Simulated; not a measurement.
# HgO: a single-point run

The task is a single-point run on HgO. The structure is shown as the input types it. The cell is built on a prototype (rocksalt) and needn't be the phase found in nature.

Method: density functional or hybrid calculation with the settings of its input, plane waves.

2 further runs of the same task are left out: 2 that didn't finish.

## Step 1: The system as given

The structure is cubic, space group Fm-3m (No. 225). Conventional cell: a = 4.857 Å, b = 4.857 Å, c = 4.857 Å, α = 90.00°, β = 90.00°, γ = 90.00°. Hg (site symmetry m-3m) has 6 O at 2.43 Å as nearest neighbours. Around O (site symmetry m-3m) lie 6 Hg at 2.43 Å.

Coordinates:

```cif
data_structure
_symmetry_space_group_name_H-M 'Fm-3m'
_symmetry_Int_Tables_number 225
_cell_length_a 4.8567
_cell_length_b 4.8567
_cell_length_c 4.8567
_cell_angle_alpha 90.000
_cell_angle_beta 90.000
_cell_angle_gamma 90.000
_cell_volume 114.56
loop_
_atom_site_label
_atom_site_type_symbol
_atom_site_symmetry_multiplicity
_atom_site_Wyckoff_symbol
_atom_site_fract_x
_atom_site_fract_y
_atom_site_fract_z
_atom_site_occupancy
Hg1 Hg 4 a 0.00000 0.00000 0.00000 1
O1 O 4 b 0.50000 0.00000 0.00000 1
```

## Step 2: The calculation

input.yaml

```yaml
crystal:
  lattice:
    - [0.0, 2.4283474775, 2.4283474775]
    - [2.4283474775, 0.0, 2.4283474775]
    - [2.4283474775, 2.4283474775, 0.0]
  atoms:
    - { symbol: Hg, position: [0.0, 0.0, 0.0] }
    - { symbol: O, position: [0.5, 0.5, 0.5] }
kpoints:
  mp_grid: { grid: [6, 6, 6] }
hamiltonian:
  xc: pbe
scf:
  occupations: { method: methfessel_paxton, width: 1.5 }
  n_extra_bands: 4
output:
  forces: true
  stress: true
  eigenvalues: true
```

On the command line:

```
$ dft run input.yaml --threads 4 --pin off --max-ram 3686MiB --backend cpu --events-out ev --progress --plain --runs-dir out
```

Q: Will this input give a usable result? If not, why, and what should change?

This run ends as converged. Convergence says nothing about whether the input makes sense.

The suspect setting: scf.occupations.width is 1.5. The width is far wider than usual, so occupations near the Fermi level are blurred and the entropy term grows.

To check: set scf.occupations.width to 0.2.

Time and hardware: of two timed runs behind this (inputs of 2 atoms), the shorter needed 0.33 s of wall time and the longer 0.36 s, on 4 threads of Arm Neoverse V1. The hosts were shared with other jobs. The program was a development build.
